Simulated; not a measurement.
Input

```yaml
crystal:
  lattice:
    - [14.0, 0.0, 0.0]
    - [0.0, 14.4, 0.0]
    - [0.0, 0.0, 14.8]
  atoms:
    - { symbol: Br, position: [0.5, 0.5, 0.5], spin: 1.0 }
  symmetry: { detect: false, time_reversal: true }
hamiltonian:
  xc: pbesol
  pseudopotentials:
    kind: paw
    paw:
      Br: "pseudopotentials/Br.paw"
basis:
  ecutwfc: 420
  fft_grid_basis: typed
kpoints:
  mp_grid: { grid: [1, 1, 1], shift: [0, 0, 0] }
magnetization:
  spin_polarized: true
scf:
  occupations: { method: fermi_dirac, width: 0.01 }
output:
  write_density: true
  write_potential: true
  elf: true
  volumetric_format: npy
```

Output

```
Warning: the record states the generating functional pbe (its physics header spells it `PBE`), which answers neither for hamiltonian.xc's functional nor for the pbesol family's — results may be inconsistent (PPs are generated against a specific XC)
Engine: dft, aarch64-unknown-linux-gnu
Pseudopotentials: kind: paw
Pseudopotential: Br, paw, valence charge 7, recommended cutoff 420 eV (normal) 
Functional definition: PBEsol
  exchange = pbesol_x
  correlation = pbesol_c
Crystal: 1 atoms, lattice volume = 2983.680 Å³
Basis set: ecut = 420 eV, 58327 PW (Γ)
Bands: 8, of which v1, the nominal top of the filled ones, is band 4 counted from 1 (3 counted from 0)
Symmetry: 1 space group operations
k-points: 1
Non-local potential: Br, projectors of the file, l = 0: 2, l = 1: 2, l = 2: 2
PAW form: soft (Blöchl's): semilocal exchange-correlation on the pseudo side does not see the compensation charge
PAW frozen core: Br, regenerated for the run's functional, and the local potential with it (the file was generated under x = pbe(κ = 0.804, μ = 0.2195149727645171), c = pbe(β = 0.06672455060314922))
PAW one-centre angular grid: Br, 110 points (default); XC on 64 Gauss nodes
Initial density: superposition of atomic densities (neutral atoms: chi_scale 0, normalization atom)
Starting moments: Σ|m| = 1 μB on 1 of 1 site
Initial wavefunctions: pseudopotential atomic-orbital guess
Functional: x = pbesol(κ = 0.804, μ = 0.12345679012345678), c = pbesol(β = 0.046)
iter 1 solved again at ethr=1.07e-5 eV; its pass at ethr=3.10e-3 eV (dr2=7.46e-4 eV) is discarded
SCF iter   1: F=—  HF=-2734.839402 eV  |F-HF|=—  |Δ(HF+E_count)|=         —  Δρ=3.03e-4 (↑2.16e-4 ↓3.03e-4)  dr2=9.56e-4  dr2_m=1.75e-3  M=1.000 μB ∫|m|=1.003 μB  β_m=0.30  ethr=1.07e-5  ⟨swp⟩=5.0  Hψ=214  notcnv=0
spin=Collinear: Resta preconditioning applied to the charge; magnetization (m = ρ↑ − ρ↓) channel mixes plain (no charge-response kernel on spin).
SCF iter   2: F=—  HF=-2734.840140 eV  |F-HF|=—  |Δ(HF+E_count)|=   7.38e-4  Δρ=2.09e-4 (↑1.68e-4 ↓2.09e-4)  dr2=2.12e-4  dr2_m=9.52e-4  M=1.000 μB ∫|m|=1.003 μB  β_m=1.00  ethr=1.07e-5  ⟨swp⟩=1.5  Hψ=20  notcnv=0
spin-set hold released at iteration 2 (site moments show no strong build): the magnetisation degrees of freedom join the quasi-Newton model from the next iteration; the mixer history was kept
SCF iter   3: F=—  HF=-2734.840619 eV  |F-HF|=—  |Δ(HF+E_count)|=   4.79e-4  Δρ=2.77e-5 (↑2.77e-5 ↓2.19e-5)  dr2=4.40e-6  dr2_m=1.54e-5  M=1.000 μB ∫|m|=1.003 μB  β_m=0.30  ethr=3.03e-6  ⟨swp⟩=2.5  Hψ=33  notcnv=0
SCF iter   4: F=—  HF=-2734.841260 eV  |F-HF|=—  |Δ(HF+E_count)|=   6.41e-4  Δρ=3.45e-5 (↑3.45e-5 ↓1.12e-5)  dr2=5.66e-5  dr2_m=9.03e-6  M=1.000 μB ∫|m|=1.003 μB  β_m=0.51  ethr=6.28e-8  ⟨swp⟩=3.5  Hψ=33  notcnv=0
SCF iter   5: F=—  HF=-2734.841328 eV  |F-HF|=—  |Δ(HF+E_count)|=   6.80e-5  Δρ=7.01e-5 (↑4.49e-6 ↓7.01e-5)  dr2=1.27e-4  dr2_m=3.20e-5  M=1.000 μB ∫|m|=1.003 μB  β_m=0.33  ethr=6.28e-8  ⟨swp⟩=2.5  Hψ=32  notcnv=0
SCF iter   6: F=—  HF=-2734.841325 eV  |F-HF|=—  |Δ(HF+E_count)|=   3.28e-6  Δρ=5.84e-6 (↑4.42e-6 ↓5.84e-6)  dr2=1.89e-7  dr2_m=6.92e-7  M=1.000 μB ∫|m|=1.003 μB  β_m=0.59  ethr=6.28e-8  ⟨swp⟩=2.0  Hψ=20  notcnv=0
SCF iter   7: F=—  HF=-2734.841325 eV  |F-HF|=—  |Δ(HF+E_count)|=   2.21e-7  Δρ=2.21e-6 (↑2.21e-6 ↓2.20e-6)  dr2=9.20e-9  dr2_m=1.30e-7  M=1.000 μB ∫|m|=1.003 μB  β_m=0.78  ethr=1.43e-9  ⟨swp⟩=7.5  Hψ=96  notcnv=0
SCF iter   8: F=—  HF=-2734.841325 eV  |F-HF|=—  |Δ(HF+E_count)|=   4.34e-8  Δρ=3.46e-6 (↑1.30e-7 ↓3.46e-6)  dr2=3.09e-7  dr2_m=7.76e-8  M=1.000 μB ∫|m|=1.003 μB  β_m=0.78  ethr=1.31e-10  ⟨swp⟩=8.0  Hψ=82  notcnv=0
SCF iter   9: F=-2734.841325 eV  HF=-2734.841325 eV  |F-HF|=5.28e-11  |Δ(HF+E_count)|=   1.15e-8  Δρ=2.64e-7 (↑5.00e-8 ↓2.64e-7)  dr2=1.56e-9  dr2_m=5.37e-10  M=1.000 μB ∫|m|=1.003 μB  ethr=1.31e-10  ⟨swp⟩=1.0  Hψ=44  notcnv=0
SCF 1 converged in 9 iterations: F = -2734.841325 eV  dr2 = 1.56e-9
iteration 9: the least curvature of the free energy that was read at this close is 0.113 (0.972 in the run's own bands): not negative
smearing (spin ↓): bands 1 to 3 share 2.000 electrons (bands counted from 0; each is filled to between 0.6666 and 0.6667 of a full level; at each k-point the levels lie within 6.1e-6 eV, against a smearing width of 0.0100 eV). The entropy term TS of this state is 0.0191 eV
WARN: The output density's exchange-correlation potential varies sharply where the density is thin. Do not read a vacuum level from v_tot or v_xc, or from such a field of the output density. On a cell that repeats whose density bears no net charge and no dipole along the vacuum's axis use v_es (v_loc + v_h of the components); under efield.dipole_correction with no amplitude use v_es + v_field, which holds any external_charges[].barrier, or the levels of the report's work_function block, which leave it out; under a non-zero efield.amplitude the vacuum is tilted and has no level; on a cell that repeats and bears such a dipole with no correction it is tilted too, and efield.dipole_correction with no amplitude gives each side of its ramp a level where efield: is served; in a cell that repeats whose density bears a net charge (total_charge, or a fill off its count) it is curved and has none; of a slab under crystal.periodic whose density bears no net charge use v_es, which has a level on each side, short of where the two are joined; of another it falls or rises all the way out and has none; of a slab beside external_charges read slab_vacuum_level instead, which it has where they leave it neutral. The grid or the basis barely resolves most such structure, and the values can differ between equally converged runs; as a rule a tighter scf.convergence.dr2_threshold does not remove it. Where the density itself ripples (under the LDA too) a higher basis.ecutwfc lessens it. The files hold the spikes' plane waves up to the density's cutoff. Files: v_tot_of_output_density and the like, and their columns of v_z.tsv (output.write_potential); v_xc_of_output_density and the like, and their columns of v_comp_z.tsv (output.write_potential_components). Measured: with its Gaussian average of σ = 0.25 Å subtracted twice, the exchange-correlation potential is over 0.1 eV at 2734 of the grid points where the equally averaged density (valence and model cores) is under 1e-3 e/Å³, and 1.37 eV at the most among them, at an averaged density of 1.1e-4 e/Å³. The input density's (outcome.potential() and, of a run that writes arrays, v_tot and v_xc) is over 0.1 eV, so measured, at 2696 points of its own thin density, 1.37 eV at the most. See output.write_potential in the manual, Limitations
SCF converged after 9 iterations
Magnetization: 1.0000 μB (4.0000 up, 3.0000 down)
Absolute magnetization: 1.0003 μB (∫|ρ↑−ρ↓|, with the PAW one-centre terms)
Spin contamination: 0.0005 ħ² per cell (⟨S²⟩ above its minimum at these occupations)
Per-site moments (μB) at R_I (Å): [(1.0000001198038402, 5.775)]
Free energy (F): -2734.841325 eV
Harris-Foulkes:  -2734.841325 eV  (|F-HF|=5.28e-11)
Internal energy: -2734.822229 eV  (E = F + TS)
E sigma→0 (E₀):  -2734.831777 eV
Entropy (-TS):   -0.019095 eV (-19.095 meV/atom)
Fermi energy:    -7.358648 eV
--- Per-component energies (eV) ---
  E_band       = -79.033844
  E_kinetic    = 131.365476
  E_local      = -642.074819  (includes V_loc(G=0)·N_el)
  E_nonlocal   = 70.174419
  E_hartree    = 236.568947
  E_xc         = -258.486894
  E_vxc        = -99.796596  (∫ρ·V_xc dr)
  E_paw        = -2202.986204  (= ΣΔE_a)
  E_vpaw       = -11.840239  (= ΣTr[D̂ρ^β])
  E_aug_tail   = -0.000000  (compensation charges beyond the density's cutoff)
  E_ewald      = -69.475424
  E_core_change = 0.092270  (= ΣΔE_core)
  E_smearing   = -0.019095  (= −TS)
  E_closure    = -0.000000  (closes the sum)
  Σ components = -2734.841325   (vs F -2734.841325, Δ=0.00e0)
--- Band table (eV) ---
  k-point 0 ↑: bands = ["-20.3886", "-8.0966", "-8.0965", "-8.0964", "-0.3876", "0.3570", "0.5617", "0.5921"]
  k-point 0 ↓: bands = ["-19.6246", "-7.3656", "-7.3656", "-7.3656", "-0.3094", "0.3919", "0.5850", "0.6169"]
```

Launched by

```sh
dft run input.yaml --threads 4 --pin off --max-ram 8192MiB --backend cpu --events-out ev --progress --plain --runs-dir out
```

On 4 threads of Arm Neoverse V2 (shared host) this took about 26 s of wall time and 100 s of CPU time, with 1.5 GiB at the peak.
